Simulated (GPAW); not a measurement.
CrF2:

```xyz
3
Lattice="3.0365 0.0000 0.0000 -1.5182 2.6297 0.0000 0.0000 0.0000 4.8985" Properties=species:S:1:pos:R:3 pbc="T T T"
Cr    0.0000    0.0000    0.0000
F     0.0000    1.7531    1.2344
F     1.5182    0.8766    3.6641
```

Measurements of this composition are mostly on another form, of space group No. 14.

Base run:

```yaml
Program: GPAW 26.7.0
Functional: PBE
Potentials_or_basis: GPAW PAW data sets (gpaw-data 1.2.1)
Cutoff: 800 eV
Basis: pw
k_mesh: 7 × 7 × 5
Occupations: fermi-dirac, width 0.05 eV
Spin: collinear spin, ferromagnetic start
Starting_moments: "[3.0, 0.0, 0.0] μB"
```

Its results: pressure -0.2 GPa; net moment 4.00 μB per cell; site moments Cr +3.49; F +0.05 μB; largest force 1.037 eV/Å.

Task: The run is repeated on the same cell with these changes: functional from PBE to PBEsol; potentials or basis from GPAW PAW data sets (gpaw-data 1.2.1) to PAW data sets generated in the run's folder for this functional. What comes out?

Result: Pressure -4.1 GPa; net moment 4.00 μB per cell; site moments Cr +3.48; F +0.04 μB; largest force 1.239 eV/Å.

Caveats: a cell with one magnetic atom can't hold antiferromagnetic order, which such compounds often take; forces of over 1 eV/Å show positions far from the minimum, so gaps and moduli don't describe the material at rest.

Wall-clock times with 3 atoms in the input: PBE band structure, 59 s; PBEsol band structure, 60 s. They ran on one thread of Intel Xeon 6975P-C (Granite Rapids). This isn't a like-for-like benchmark. The hosts were shared with other jobs, which can slow a run.
